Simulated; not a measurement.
MoClF: reading a single point

```xyz
6
Lattice="3.8821 0.0417 0.0418 0.0417 3.7998 -0.0745 0.0737 -0.1313 6.5376" Properties=species:S:1:pos:R:3 pbc="T T T"
Mo    0.0436    1.8819    1.3304
Mo    2.0185    3.6007    5.1747
Cl    0.0754    1.7629    4.1812
Cl    1.9523    3.6778    2.3197
F     2.0079    1.7750    6.5018
F     3.9658    3.7007    6.4642
```

Single point with r2SCAN, no spin polarisation. Cutoff 500 eV, PAW datasets, 5×5×3 (shifted by 0, 0.5, 0.5 steps) k mesh, fermi-dirac filling (width 0.1 eV).

**Question.** What do density and ELF say about some of the short contacts?

**Answer.** Mo–F at 2.26 Å: least valence density 0.36 e/Å³ and ELF 0.09 there. F–F at 2.68 Å: least valence density 0.10 e/Å³ and ELF 0.03 there. Cl–Mo at 2.80 Å: least valence density 0.23 e/Å³ and ELF 0.14 there. Both are smooth PAW fields, read partly inside the augmentation spheres.

**Question.** Where is the largest force?

**Answer.** The largest is on Mo1: 1.39 eV/Å, components (0.61, 1.21, 0.30). It makes 76° with the line to a nearest neighbour, F5 at 2.33 Å.

**Question.** Metal or insulator?

**Answer.** It is a metal, with about 9.3 states/eV a cell as the mean within 0.25 eV of the Fermi level, mostly Mo d (89 %).

**Question.** What does the stress say?

**Answer.** The pressure is -7.8 GPa (compression positive), so with the atoms held at these fractions the cell would first shrink; the forces are large, so a full relaxation may end otherwise. The principal stresses -10.6, -10.2, -2.4 GPa differ, so its shape would change too.

Origin: a cell with some sites substituted, so it need not be a known compound. Caveats: many states at the Fermi level without spin polarisation, so a magnetic state may lie lower; correlation that this level lacks may open a gap in such a compound; the k mesh is coarse if the cell is a metal.

Timing: the run behind this (6 atoms in its input) took 38 s of wall time on 2 threads (processor not recorded). Launch command: `dft run input.yaml --threads 2 --pin off --max-ram 2560MiB --backend cpu --events-out ev --progress --plain --runs-dir out`. The program was a development build.
